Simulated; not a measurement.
Theory: DFT PBE, scalar-relativistic, plane waves, PAW. Settings: cutoff 420 eV, Γ-centred meshes spaced at most about 0.3 Å⁻¹, and about 0.25 Å⁻¹ or finer for metals (2π included), Gaussian smearing. No spin polarisation.

These are static total energies at zero pressure.

Two relaxed structures of Al3SiNi:

A.

```
CELL_PARAMETERS angstrom
3.78429 0.00000 0.00000
0.00000 3.78429 0.00000
0.00000 0.00000 6.22265
ATOMIC_POSITIONS crystal
Al 0.50000 0.00000 0.66232
Al 0.00000 0.50000 0.66232
Al 0.50000 0.50000 0.35119
Si 0.50000 0.50000 0.96277
Ni 0.00000 0.00000 0.91029
```

B.

```
CELL_PARAMETERS angstrom
4.46953 0.00000 0.00000
0.00000 4.46953 0.00000
0.00000 0.00000 4.46953
ATOMIC_POSITIONS crystal
Al 0.00000 0.50000 0.50000
Al 0.50000 0.00000 0.50000
Al 0.50000 0.50000 0.00000
Si 0.00000 0.00000 0.00000
Ni 0.50000 0.50000 0.50000
```

Task: Which would you expect to be lower, and how large is the difference?

Result: A is lower, by 69 meV/atom. A has space group P4mm (No. 99), 17.8 Å³/atom and no gap on its mesh; B has the antiperovskite type, space group Pm-3m (No. 221), 17.9 Å³/atom and no gap. Counting Al or Ni atoms around Si (for each partner element, those within 1.25 times its shortest distance or 1.15 times the sum of covalent radii, where it is the nearest in units of that sum or under 1.3; the shortest distance is added where it is long for a bond), A has Si 9 and B has Si 12 from 3.2 Å. Even the lower one lies +0.11 eV/atom against the reference forms of the elements (uncorrected), so neither is stable at this level. In A, around Al on a site of symmetry 2mm lie 2 Ni at 2.44 Å, 2 Si at 2.66 Å and 6 Al at 2.68–2.71 Å; Si has 1 Al at 2.42 Å, 4 Al at 2.66 Å and 4 Ni at 2.70 Å; Ni is surrounded by 4 Al at 2.44 Å and 4 Si at 2.70 Å; 1 more site not described. In B, Al is surrounded by 2 Ni at 2.23 Å, 4 Si at 3.16 Å and 8 Al at 3.16 Å; Si has 12 Al at 3.16 Å; Ni has 6 Al at 2.23 Å. Both come from invented guesses.

Cells relaxed within their symmetry can be saddle points.
